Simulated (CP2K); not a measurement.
Crystal: ZrAs.

```
Zr As
1.0
     3.10380    0.00000    0.00000
    -1.55190    2.68797    0.00000
     0.00000    0.00000    5.40108
Zr As
1 1
Direct
  0.00000 0.00000 0.00000
  0.00000 0.00000 0.50000
```

The cell was built by a generator and needn't be a form met in nature.

Base run:

- Program: CP2K 2026.2
- Functional: PBEsol
- Potentials or basis: POTENTIAL_UZH Zr GTH-PBE-q12, As GTH-PBE-q5; TZVP-MOLOPT-PBE-GTH basis
- Density cutoff: 6123 eV
- k mesh: 10 × 10 × 5
- Occupations: fermi-dirac, width 0.05 eV
- Spin: no spin polarisation

Its results: band gap on the k mesh none (metal or under the smearing width); pressure -2.1 GPa.

The run is repeated on the same cell with these changes: dispersion from none to D3(BJ). What comes out?

Band gap on the k mesh none (metal or under the smearing width); pressure -5.5 GPa.

Dispersion adds attraction, which lowers the pressure at fixed volume and, as a term added to the energy, leaves the levels alone.

Caveats: the potentials were made for another functional, which shifts forces and pressure; the basis of atomic orbitals isn't converged, which shifts pressures, moduli and gaps; pairwise dispersion overbinds metals, which lowers pressure and volume (some runs).

Wall times with 2 atoms in the input: PBEsol+D3(BJ) single point, 61 s; PBEsol single point, 62 s. They ran on one thread of Arm Neoverse V1. Launch command: `OMP_NUM_THREADS=1 cp2k.psmp -i zras_scf.inp -o zras_scf.out`. Each time covers all that its run computed. The hosts were shared, so the times are rough.
